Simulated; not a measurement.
## K$_{2}$NaAlF$_{6}$: reading a single point

```xyz
10
Lattice="0.0000 4.2069 4.2069 4.2069 0.0000 4.2069 4.2069 4.2069 0.0000" Properties=species:S:1:pos:R:3 pbc="T T T"
Al    0.0000    0.0000    0.0000
F     1.9293    4.2069    4.2069
F     4.2069    1.9293    4.2069
F     6.4845    4.2069    4.2069
F     4.2069    6.4845    4.2069
F     4.2069    4.2069    1.9293
F     4.2069    4.2069    6.4845
K     2.1034    2.1034    2.1034
K     6.3103    6.3103    6.3103
Na    4.2069    4.2069    4.2069
```

Single point with r2SCAN, no spin polarisation. Cutoff 500 eV, PAW datasets, 5×5×5 Γ-centred k mesh, fermi-dirac filling (width 0.1 eV).

Formation energy: -3.40 eV an atom against the elements' usual phases (free molecules for gases, crystals otherwise, with no correction for O₂ or N₂), so it is bound against them; other compounds may still compete. Relaxing would lower it.
Stress: The pressure is -8.6 GPa (compression positive), so with the atoms held at these fractions the cell would first shrink; the forces are large, so a full relaxation may end otherwise.
Forces: The largest is on F2 (and as large on other atoms): 1.45 eV/Å, components (-1.45, 0.00, 0.00). It makes 0° with the line to a nearest neighbour, Al1 at 1.93 Å, pointing towards it.
Electronic structure: The gap is 7.35 eV, direct at the points sampled.
Band edges: Within 0.7 eV of the edges, the states project mainly on F p (99 %) below the gap and on K s (51 %), F s (17 %) and Na s (16 %) above it.
Charges: Bader charges in e: K +0.91, Na +0.91, Al +2.63, F -0.89. In the mean Al gives up most and F takes most.

Origin: a known structure type with other elements, at an estimated volume, so it need not be a known compound.

Time and hardware: the run behind this (10 atoms in its input) took 65 s on one thread (processor not recorded). The program was a development build.
